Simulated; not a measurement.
Method: DFT PBE, scalar-relativistic, plane waves, PAW. Settings: cutoff 420 eV, Γ-centred meshes spaced at most about 0.3 Å⁻¹, and about 0.25 Å⁻¹ or finer for metals (2π included), Gaussian smearing. No spin polarisation.

Each guess is relaxed in cell and atoms at zero pressure, on a coarse mesh first where it starts far from rest and then on a converged one. The steps can't lower the symmetry of the start, but it can rise. Energies are static (0 K, no zero-point motion).

Two unrelaxed guesses for Mg₃TeSe₂:

A.

```yaml
crystal:
  lattice:
    - [4.08141, 0.00000, 0.00000]
    - [-2.04071, 3.53461, 0.00000]
    - [0.00000, 0.00000, 10.06829]
  atoms:
    - { symbol: Mg, position: [0.33333, 0.66667, 0.16576] }
    - { symbol: Mg, position: [0.66667, 0.33333, 0.83424] }
    - { symbol: Mg, position: [0.00000, 0.00000, 0.50000] }
    - { symbol: Te, position: [0.00000, 0.00000, 0.00000] }
    - { symbol: Se, position: [0.33333, 0.66667, 0.66867] }
    - { symbol: Se, position: [0.66667, 0.33333, 0.33133] }
```

B.

```yaml
crystal:
  lattice:
    - [5.98189, 0.00000, 0.00000]
    - [-2.99095, 5.18047, 0.00000]
    - [0.00000, 0.00000, 4.65259]
  atoms:
    - { symbol: Mg, position: [0.50000, 0.00000, 0.50000] }
    - { symbol: Mg, position: [0.50000, 0.50000, 0.50000] }
    - { symbol: Mg, position: [0.00000, 0.50000, 0.50000] }
    - { symbol: Te, position: [0.00000, 0.00000, 0.00000] }
    - { symbol: Se, position: [0.33333, 0.66667, 0.00000] }
    - { symbol: Se, position: [0.66667, 0.33333, 0.00000] }
```

Problem. Where do they end, and which end is lower?

Solution. A ends lower, by 0.41 eV/atom. A: P-3m1 at 24.2 Å³/atom → P-3m1 at 22.8 Å³/atom; B: P6/mmm at 24.0 Å³/atom → P6/mmm at 24.8 Å³/atom. Counting Se or Te atoms around Mg (for each partner element, those within 1.25 times its shortest distance or 1.15 times the sum of covalent radii, where it is the nearest in units of that sum or under 1.3), the end of A has Mg 6 and the end of B has Mg 4. End of A. Conventional cell: a = 4.008 Å, c = 9.823 Å. Around Mg on a site of symmetry 3m lie 3 Se at 2.79 Å and 3 Te at 2.92 Å; Te is surrounded by 6 Mg at 2.92 Å; Se is surrounded by 6 Mg at 2.79 Å; 1 more site not described. End of B. Conventional cell: a = 6.953 Å, c = 3.549 Å. Mg is surrounded by 4 Se at 2.68 Å, 6 Mg at 3.48–3.55 Å and 4 Te at 3.90 Å; Te is surrounded by 2 Te at 3.55 Å, 12 Mg at 3.90 Å and 6 Se at 4.01 Å; Se has 6 Mg at 2.68 Å, 2 Se at 3.55 Å, 3 Se at 4.01 Å and 3 Te at 4.01 Å.

Ends held by symmetry can be saddle points. Spin–orbit coupling, which can matter for Te, is left out.
